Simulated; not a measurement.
# LaAs (rocksalt): how the settings move a single-point run

Question: which choices in the input matter for LaAs (rocksalt)?

Method: reference: DFT PBE, scalar-relativistic, plane waves, PAW.

## Step 1: Starting point

The structure is cubic, space group Fm-3m (No. 225). Conventional cell: a = 6.125 Å, b = 6.125 Å, c = 6.125 Å, α = 90.00°, β = 90.00°, γ = 90.00°. La (site symmetry m-3m) is surrounded by 6 As at 3.06 Å. As (site symmetry m-3m) is surrounded by 6 La at 3.06 Å.

As a file:

```
La As
1.0
     0.00000    3.06250    3.06250
     3.06250    0.00000    3.06250
     3.06250    3.06250    0.00000
La As
1 1
Cartesian
  3.0625 3.0625 3.0625
  0.0000 0.0000 0.0000
```

## Step 2: Baseline

The input, input.yaml:

```yaml
crystal:
  lattice:
    - [0.0, 3.0624999861, 3.0624999861]
    - [3.0624999861, 0.0, 3.0624999861]
    - [3.0624999861, 3.0624999861, 0.0]
  atoms:
    - { symbol: La, position: [0.5, 0.5, 0.5] }
    - { symbol: As, position: [0.0, 0.0, 0.0] }
basis:
  ecutwfc: 420
  ecutrho_ratio: 4
kpoints:
  mp_grid: { grid: [6, 6, 6] }
hamiltonian:
  xc: pbe
scf:
  occupations: { method: gaussian, width: 0.05 }
output:
  forces: true
  stress: true
  eigenvalues: true
```

The run is started by

```console
$ dft run input.yaml --threads 4 --pin off --max-ram 6144MiB --backend cpu --events-out ev --progress --plain --runs-dir out
```

From the output:

```text
[...]
Basis set: ecut = 420 eV, 1139 PW (Γ), exchange–correlation on 60×60×60 points (8 copies of the dense FFT grid, shifted against one another)
[...]
k-points: 16 of 216
[...]
SCF iter   1: F=—  HF=-11109.342676 eV  |F-HF|=—  |Δ(HF+E_count)|=         —  Δρ=1.09e-3  dr2=1.22e-3  ethr=1.77e-3  ⟨swp⟩=4.0  Hψ=1101  notcnv=0
preconditioner: auto → none  [insulator: Δε(μ)=0.254 eV  Ē_g=11.012 eV  σ=0.050 eV  W_gap=1.00  n_scr=14 (ndim 8)  ℏωp=18.3 eV  f_vac=0.000  D(μ)=0.00/eV (n_scr^D=0)  ε∞_Penn≈3.8]
SCF iter   2: F=—  HF=-11109.341943 eV  |F-HF|=—  |Δ(HF+E_count)|=   7.33e-4  Δρ=5.86e-4  dr2=3.56e-4  ethr=4.71e-6  ⟨swp⟩=2.0  Hψ=592  notcnv=0
[...]
SCF iter   5: F=-11109.341881 eV  HF=-11109.341881 eV  |F-HF|=2.10e-8  |Δ(HF+E_count)|=   2.28e-6  Δρ=6.69e-6  dr2=9.68e-9  ethr=2.38e-9  ⟨swp⟩=2.0  Hψ=413  notcnv=0
SCF iter   6: F=-11109.341881 eV  HF=-11109.341881 eV  |F-HF|=7.82e-10  |Δ(HF+E_count)|=   2.30e-8  Δρ=8.01e-7  dr2=3.01e-10  ethr=3.72e-11  ⟨swp⟩=2.2  Hψ=1005  notcnv=0
[...]
SCF converged after 6 iterations
Free energy (F): -11109.341881 eV
[...]
E sigma→0 (E₀):  -11109.341880 eV
[...]
Fermi energy:    10.107928 eV
[...]
  P = ⅓ Tr σ = 2.4388 GPa (24.388 kbar)
[...]
```

It took 0.4 s on 4 threads of Intel Xeon Platinum 8488C (Sapphire Rapids), shared host; peak memory 0.41 GiB.

## Step 3: Changing settings: pseudopotentials.kind nc, scf.algorithm direct_min

Edit input.yaml of step 2 so:

```diff
@@ -15,4 +15,6 @@
   xc: pbe
+  pseudopotentials: { kind: nc }
 scf:
   occupations: { method: gaussian, width: 0.05 }
+  algorithm: direct_min
 output:
@@ -20,2 +22,5 @@
   stress: true
-  eigenvalues: true
+  write_density: true
+  write_potential: true
+  elf: true
+  volumetric_format: npy
```

The run is started by

```console
$ dft run input.yaml --threads 4 --pin off --max-ram 6144MiB --backend cpu --events-out ev --progress --plain --runs-dir out
```

Standard output (excerpt; [...] marks lines left out):

```text
Warning: basis.ecutwfc = 420 eV is below the records' recommended 1496.626244 eV, and the density's cutoff is lower with it unless basis.ecutrho_ratio is high enough to keep the records' density cutoff: compare with a run at a higher cutoff
Warning: basis.ecutrho_ratio = 4 (ecutrho = 1680 eV) is below the records' recommended 5986.504974 eV
Warning: RAYON_NUM_THREADS=4 ignored (pool sized by the plan → 4); use --threads N
[...]
Pseudopotentials: kind: nc
Pseudopotential: La, nc, valence charge 11, recommended cutoff 1496.626244 eV (normal), La.nc.paw
Pseudopotential: As, nc, valence charge 15, recommended cutoff 1142.878222 eV (normal), As.nc.paw
Functional definition: PBE
[...]
Crystal: 2 atoms, lattice volume = 57.446 Å³
Basis set: ecut = 420 eV, 1139 PW (Γ), exchange–correlation on 60×60×60 points (8 copies of the dense FFT grid, shifted against one another)
Bands: 17, of which v1, the nominal top of the filled ones, is band 13 counted from 1 (12 counted from 0)
Symmetry: 48 space group operations
Space group: Fm-3m (ITA 225), of the structure as read, at distance tolerance 3.9e-5 Å
k-points: 16 of 216
[...]
SCF iter   1: F=—  HF=-3699.057914 eV  |F-HF|=—  |Δ(HF+E_count)|=         —  Δρ=6.29e-1  dr2=6.31e1  ethr=1.00e-1  ⟨swp⟩=3.5  Hψ=799  notcnv=0
[...]
SCF iter   7: F=-3664.108012 eV  HF=-3664.108012 eV  |F-HF|=1.16e-9  |Δ(HF+E_count)|=   8.93e-8  Δρ=1.49e-6  dr2=1.47e-9  ethr=1.11e-9  ⟨swp⟩=2.5  Hψ=490  notcnv=0
the search or the solves at the SCF's close seem to have found levels that the self-consistency loop had missed (the run counts 2). By its estimate they hold under 1e-12 electrons; where the run keeps them, the occupations were computed again with them
[...]
SCF converged after 7 iterations
Stability not checked: this state was not tested for a lower state beside it, because a direct minimisation reached the state, and no test of it is asked (direct_minimisation; see scf.lower_state_search)
Free energy (F): -3664.108012 eV
[...]
E sigma→0 (E₀):  -3664.108007 eV
Entropy (-TS):   -0.000010 eV (-0.005 meV/atom)
Fermi energy:    10.640122 eV
[...]
--- Forces (eV/Å), atoms counted from 1 ---
  atom   1  La     0.00000000     0.00000000     0.00000000
  atom   2  As     0.00000000    -0.00000000     0.00000000
[...]
--- Stress (GPa, compression-positive) ---
       -2.959822      -0.000000       0.000000
       -0.000000      -2.959822       0.000000
        0.000000       0.000000      -2.959822
  P = ⅓ Tr σ = -2.9598 GPa (-29.598 kbar)
--- Band table (eV; the first three rows and the last of 16) ---
  k-point 0: bands = ["-22.0276", "-21.1321", "-21.1321", "-21.0552", "-21.0552", "-21.0552", "-5.4483", "-5.4483", "-5.4483", "-0.4350", "10.7444", "10.7444", "10.7444", "12.2910", "12.2910", "12.2910", "13.3364"]
[...]
```

It took 0.67 s on 4 threads of Intel Xeon Platinum 8488C (Sapphire Rapids), shared host; peak memory 0.3 GiB.

After a change of potentials the difference of the totals has no physical meaning; the pressure goes from 2.4 to -3.0 GPa. The cutoff is far under what these potentials recommend, so these values carry a basis error that can be large.

## Step 4: Variant: mixing.algorithm anderson, mixing.beta 0.05, mixing.ndim 2

Edit input.yaml of step 2 so:

```diff
@@ -17,2 +17,3 @@
   occupations: { method: gaussian, width: 0.05 }
+  mixing: { algorithm: anderson, beta: 0.05, ndim: 2 }
 output:
@@ -20,2 +21,5 @@
   stress: true
-  eigenvalues: true
+  write_density: true
+  write_potential: true
+  elf: true
+  volumetric_format: npy
```

The run is started by

```console
$ dft run input.yaml --threads 4 --pin off --max-ram 6144MiB --backend cpu --events-out ev --progress --plain --runs-dir out
```

Standard output (excerpt; [...] marks lines left out):

```text
Warning: RAYON_NUM_THREADS=4 ignored (pool sized by the plan → 4); use --threads N
[...]
Pseudopotentials: kind: paw
Pseudopotential: La, paw, valence charge 11, recommended cutoff 420 eV (normal), La.paw
Pseudopotential: As, paw, valence charge 15, recommended cutoff 420 eV (normal), As.paw
[... 1 set-up line as earlier in the session ...]
[...]
Crystal: 2 atoms, lattice volume = 57.446 Å³
Basis set: ecut = 420 eV, 1139 PW (Γ), exchange–correlation on 60×60×60 points (8 copies of the dense FFT grid, shifted against one another)
Bands: 17, of which v1, the nominal top of the filled ones, is band 13 counted from 1 (12 counted from 0)
[... 2 set-up lines as earlier in the session ...]
k-points: 16 of 216
[...]
SCF iter   1: F=—  HF=-11109.342676 eV  |F-HF|=—  |Δ(HF+E_count)|=         —  Δρ=1.09e-3  dr2=1.22e-3  ethr=1.77e-3  ⟨swp⟩=4.0  Hψ=1101  notcnv=0
[...]
SCF converged after 26 iterations
Stability not checked: this state was not tested for a lower state beside it, because the mixer in use, unlike msr1, does not test its closes by its own steps (another_mixer; see scf.mixing.algorithm and scf.lower_state_search)
Free energy (F): -11109.341881 eV
[...]
E sigma→0 (E₀):  -11109.341880 eV
Entropy (-TS):   -0.000001 eV (-0.001 meV/atom)
Fermi energy:    10.107999 eV
[...]
--- Forces (eV/Å), atoms counted from 1 ---
  atom   1  La     0.00000000     0.00000000     0.00000000
  atom   2  As    -0.00000000    -0.00000000    -0.00000000
[...]
--- Stress (GPa, compression-positive) ---
        2.438573       0.000000      -0.000000
       -0.000000       2.438573      -0.000000
       -0.000000       0.000000       2.438573
  P = ⅓ Tr σ = 2.4386 GPa (24.386 kbar)
--- Band table (eV; the first three rows and the last of 16) ---
  k-point 0: bands = ["-23.8344", "-23.8344", "-23.8227", "-23.8227", "-23.8227", "-21.8656", "-5.4247", "-5.4247", "-5.4247", "0.2334", "10.2371", "10.2371", "10.2371", "11.7938", "11.7938", "11.7938", "12.5201"]
[...]
```

Wall time 0.76 s (4 threads of Intel Xeon Platinum 8488C (Sapphire Rapids), shared host); peak memory 0.41 GiB.

The changed mixing doesn't alter the result here (within 0.5 meV/atom).

## Step 5: Variant: dr2_threshold 1.0e-11, mixing.algorithm broyden, mixing.beta 0.05, mixing.ndim 2

Edit input.yaml of step 2 so:

```diff
@@ -17,2 +17,4 @@
   occupations: { method: gaussian, width: 0.05 }
+  convergence: { dr2_threshold: 1.0e-11 }
+  mixing: { algorithm: broyden, beta: 0.05, ndim: 2 }
 output:
@@ -20,2 +22,5 @@
   stress: true
-  eigenvalues: true
+  write_density: true
+  write_potential: true
+  elf: true
+  volumetric_format: npy
```

The run is started by

```console
$ dft run input.yaml --threads 4 --pin off --max-ram 6144MiB --backend cpu --events-out ev --progress --plain --runs-dir out
```

Standard output (excerpt; [...] marks lines left out):

```text
Warning: RAYON_NUM_THREADS=4 ignored (pool sized by the plan → 4); use --threads N
[...]
[... 4 set-up lines as earlier in the session ...]
[...]
Crystal: 2 atoms, lattice volume = 57.446 Å³
Basis set: ecut = 420 eV, 1139 PW (Γ), exchange–correlation on 60×60×60 points (8 copies of the dense FFT grid, shifted against one another)
Bands: 17, of which v1, the nominal top of the filled ones, is band 13 counted from 1 (12 counted from 0)
[... 2 set-up lines as earlier in the session ...]
k-points: 16 of 216
[...]
SCF iter   1: F=—  HF=-11109.342679 eV  |F-HF|=—  |Δ(HF+E_count)|=         —  Δρ=1.09e-3  dr2=1.22e-3  ethr=1.77e-3  ⟨swp⟩=4.0  Hψ=1101  notcnv=0
[...]
SCF converged after 28 iterations
Stability not checked: this state was not tested for a lower state beside it, because the mixer in use, unlike msr1, does not test its closes by its own steps (another_mixer; see scf.mixing.algorithm and scf.lower_state_search)
Free energy (F): -11109.341881 eV
[...]
E sigma→0 (E₀):  -11109.341880 eV
Entropy (-TS):   -0.000001 eV (-0.001 meV/atom)
Fermi energy:    10.107929 eV
[...]
--- Forces (eV/Å), atoms counted from 1 ---
  atom   1  La     0.00000000    -0.00000000    -0.00000000
  atom   2  As    -0.00000000     0.00000000    -0.00000000
[...]
--- Stress (GPa, compression-positive) ---
        2.438817       0.000000       0.000000
       -0.000000       2.438817      -0.000000
        0.000000      -0.000000       2.438817
  P = ⅓ Tr σ = 2.4388 GPa (24.388 kbar)
--- Band table (eV; the first three rows and the last of 16) ---
  k-point 0: bands = ["-23.8343", "-23.8343", "-23.8226", "-23.8226", "-23.8226", "-21.8658", "-5.4249", "-5.4249", "-5.4249", "0.2332", "10.2370", "10.2370", "10.2370", "11.7938", "11.7938", "11.7938", "12.5198"]
[...]
```

Wall time 0.78 s (4 threads of Intel Xeon Platinum 8488C (Sapphire Rapids), shared host); peak memory 0.41 GiB.

With the changed convergence setting and mixing the energy agrees within 0.5 meV/atom.

## Step 6: Side by side

```csv
run,ending,energy change,pressure (GPa),gap (eV),force (eV/Å),cycles,time
reference,converged,0,2.4,0.00,0.00,6,0.4 s
"1: pseudopotentials.kind nc, scf.algorithm direct_min",converged,not comparable,-3.0,0.00,0.00,7,0.67 s
"2: mixing.algorithm anderson, mixing.beta 0.05, mixing.ndim 2",converged,0.0 meV/atom,2.4,0.00,0.00,26,0.76 s
"3: dr2_threshold 1.0e-11, mixing.algorithm broyden, mixing.beta 0.05, mixing.ndim 2",converged,0.0 meV/atom,2.4,0.00,0.00,28,0.78 s
```

Times don't compare one to one where runs were asked for different outputs or read a saved state (see the inputs); cycles may leave out searches for a lower state.

Residual by cycle in the longest SCF loop of each run; runs are numbered as in the table. The quantity is the density residual dr2, in eV.

```csv
cycle,reference,run 1,run 2,run 3
1,0.00122,63.1,0.00122,0.00122
3,9.2e-6,0.0634,3.1e-4,3.1e-4
6,3.0e-10,2.9e-7,9.5e-6,1.2e-6
8,-,-,6.9e-6,7.1e-7
11,-,-,3.4e-6,2.0e-7
13,-,-,1.9e-6,7.4e-8
16,-,-,9.5e-7,4.7e-9
18,-,-,7.0e-7,2.0e-9
21,-,-,4.1e-7,7.7e-10
23,-,-,2.1e-7,4.2e-10
26,-,-,7.1e-8,1.3e-11
28,-,-,-,1.5e-12
```

Of the converged runs whose energies compare with the reference's, none moves it noticeably. Run 1 ran under the cutoff that the potentials recommend, as the log warns, so basis error is mixed into its values, and swamps them where the cutoff is far short.
